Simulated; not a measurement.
Computed with an electronic-structure code, DFT PBE, scalar-relativistic, plane waves, PAW. Cutoff 420 eV, Γ-centred meshes of about 0.25 Å⁻¹ or finer for metals and 0.3 Å⁻¹ for insulators (2π included), Gaussian smearing. No spin polarisation.

All energies are static (0 K, no zero-point motion).

Two relaxed structures of Ti₄Mo:

A.

```
Ti Mo
1.0
     0.00000    2.40020   11.35229
     1.54938    0.00000   11.35229
     1.54938    2.40020    0.00000
Ti Mo
4 1
Direct
  0.59194 0.59194 0.40806
  0.19870 0.19870 0.80130
  0.40806 0.40806 0.59194
  0.80130 0.80130 0.19870
  0.00000 0.00000 0.00000
```

B.

```
Ti Mo
1.0
     2.29019    1.32224    4.62171
    -2.29019    1.32224    4.62171
     0.00000   -2.64449    4.62171
Ti Mo
4 1
Cartesian
  0.0000 0.0000 5.5150
  0.0000 0.0000 8.3501
  0.0000 0.0000 11.3590
  0.0000 0.0000 2.5062
  0.0000 0.0000 0.0000
```

Problem. Which would you expect to be lower, and how large is the difference?

Solution. B is lower, by 63 meV/atom. A has Ti and Mo ordered on bcc sites, space group Fmmm (No. 69), 16.9 Å³/atom and no gap on its mesh; B has Ti and Mo ordered on bcc sites, space group R-3m (No. 166), 16.8 Å³/atom and no gap. Counting all near atoms (those within 1.25 times the shortest distance at each site; a plus sign parts nearer from farther groups; a slash parts the counts of unlike sites), A has Ti 12/14, Mo 14 and B has Ti 11/14, Mo 2+6. Both come from trial cells of a structure search.

Trial moments fell under 0.15 μB along the way in Fmmm and R-3m; another start might hold them. With atoms moved at random, B came back. A had no clear such test and can be a saddle point.

Wall-clock times with 5 atoms in the input, where recorded: PBE single point (2 runs), 14 to 23 s each; PBE cell relaxation (2 runs), 66 s to 2.4 min each. They ran on one thread of Intel Xeon 6975P-C (Granite Rapids). Launch command: `dft run input.yaml --threads 1 --pin off --max-ram 2560MiB --backend cpu --events-out ev --progress --plain --runs-dir out`. Each time covers all that its run computed. The hosts were shared, so the times are rough. The program was a development build.
